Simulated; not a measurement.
Level of theory: DFT PBE, scalar-relativistic, plane waves, PAW. All cells share a 420 eV cutoff and Γ-centred k meshes spaced at most about 0.3 Å⁻¹ (about 0.25 or finer for metals, 2π included). No spin polarisation.

These are static total energies at zero pressure.

**Question.** Which of these relaxed structures of Ta3F2 is the lowest in energy?
1. Space group R-3c (No. 167), trigonal, a = 5.927 Å, c = 15.131 Å. Ta is surrounded by 2 F at 2.18 Å, 2 Ta at 2.80 Å and 2 Ta at 3.06 Å; F is surrounded by 3 Ta at 2.18 Å and 1 F at 2.33 Å.
2. Space group P-1 (No. 2), triclinic, a = 2.891 Å, b = 2.891 Å, c = 10.735 Å, α = 85.5°, β = 84.7°, γ = 67.8°. Ta on a site of symmetry 1 has 3 F at 2.19–2.28 Å, 6 Ta at 2.81–2.89 Å and 4 Ta at 3.23–3.34 Å; Ta on a site of symmetry -1 is surrounded by 8 Ta at 2.81–2.89 Å and 6 Ta at 3.23–3.34 Å; F is surrounded by 3 Ta at 2.19–2.28 Å.
3. Space group Cm (No. 8), monoclinic, a = 4.904 Å, b = 3.003 Å, c = 11.927 Å, β = 94.5°. Ta on its first site has 8 Ta at 2.77–3.00 Å and 2 Ta at 3.35–3.41 Å; Ta on its second site is surrounded by 3 F at 2.26–2.33 Å, 8 Ta at 2.77–3.00 Å and 2 Ta at 3.35–3.41 Å; Ta on its third site has 4 F at 2.22–2.34 Å and 6 Ta at 2.87–3.00 Å; F on its first site is surrounded by 4 Ta at 2.26–2.34 Å; 1 more site not described.
4. Space group I4/mmm (No. 139), tetragonal, a = 3.241 Å, c = 19.257 Å. Ta on a site of symmetry 4mm is surrounded by 1 F at 1.87 Å and 4 Ta at 2.84 Å; Ta on a site of symmetry 4/mmm is surrounded by 8 Ta at 2.84 Å and 4 Ta at 3.24 Å; F has 1 Ta at 1.87 Å.

**Answer.** 2. The next of these, cell 4, lies 202 meV/atom higher. Counting F atoms around Ta (those within 1.25 times the shortest such distance or 1.15 times the sum of covalent radii, 1.27 where that leaves under three; a plus sign parts nearer from farther groups; the shortest distance is added where it exceeds 1.18 times the sum of covalent radii; a slash parts the counts of unlike sites): cell 2 has Ta 3/2+4 from 3.8 Å; cell 4 has Ta 1/8 from 4.2 Å; cell 3 has Ta 3/4/4 from 4.0 Å; cell 1 has Ta 2. Origin: cell 1, cell 3 and cell 4, invented; cell 2, invented, then shaken at random and relaxed again.

These runs have no spin–orbit coupling, which can matter for Ta. In P-1, I4/mmm, Cm an odd number of electrons in the primitive cell allows no gap without spin; a larger cell or a magnetic state could open one. A magnetic state wasn't ruled out in cells without spin, among them P-1, I4/mmm, Cm. Cells relaxed within their symmetry can be saddle points. Some types were kept out of the candidates beforehand, so the set may lack a known form.
